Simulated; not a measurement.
Method: DFT PBE, scalar-relativistic, plane waves, PAW. All cells share a 420 eV cutoff and Γ-centred k meshes spaced at most about 0.3 Å⁻¹ (about 0.25 or finer for metals, 2π included). No spin polarisation.

These are static total energies at zero pressure.

Two forms of Ga₅As₂N₃ were relaxed alike.

A.

Space group I-4m2 (No. 119). a = 3.562 Å, b = 3.562 Å, c = 25.029 Å, α = 90.00°, β = 90.00°, γ = 90.00°
| atom | site | symmetry | x | y | z |
| --- | --- | --- | --- | --- | --- |
| Ga | 4e | 2mm. | 0.5000 | 0.5000 | 0.4186 |
| Ga | 2b | -4m2 | 0.5000 | 0.5000 | 0.0000 |
| Ga | 4e | 2mm. | 0.5000 | 0.5000 | 0.2082 |
| As | 4f | 2mm. | 0.5000 | 0.0000 | 0.1448 |
| N | 4f | 2mm. | 0.0000 | 0.5000 | 0.0396 |
| N | 2c | -4m2 | 0.0000 | 0.5000 | 0.2500 |

B.

Space group I4/mmm (No. 139). a = 3.386 Å, b = 3.386 Å, c = 25.844 Å, α = 90.00°, β = 90.00°, γ = 90.00°
```
atom  site  symmetry       x       y       z
  Ga    4e       4mm  0.5000  0.5000  0.3475
  Ga    4e       4mm  0.0000  0.0000  0.4238
  Ga    2a     4/mmm  0.0000  0.0000  0.0000
  As    4e       4mm  0.5000  0.5000  0.1850
   N    4e       4mm  0.5000  0.5000  0.4242
   N    2b     4/mmm  0.5000  0.5000  0.0000
```

**Question.** Which is lower in energy, and by how much?

**Answer.** A is lower, by 0.31 eV/atom. A has As and N ordered on zinc blende sites, space group I-4m2 (No. 119), 15.9 Å³/atom and no gap on its mesh; B has space group I4/mmm (No. 139), 14.8 Å³/atom and no gap. Counting As or N atoms around Ga (for each partner element, those within 1.25 times its shortest distance or 1.15 times the sum of covalent radii, where it is the nearest in units of that sum or under 1.3; a plus sign parts groups by distance over the sum of covalent radii; a slash parts the counts of unlike sites), A has Ga 4 and B has Ga 5/1+5/2+4. Both come from invented guesses. The lowest form computed isn't among them: it has As and N ordered on zinc blende sites, space group I-4m2 (No. 119), 15.8 Å³/atom and lies 35 meV/atom below the best shown.

Weakly bound directions are ill-defined at this level, which has no dispersion term (I4/mmm), and this can change margins and order among such cells. The zero gap of I-4m2 may come from the functional, which often closes small gaps. Cells relaxed within their symmetry can be saddle points. Some types were kept out of the candidates beforehand, so the set may lack a known form.
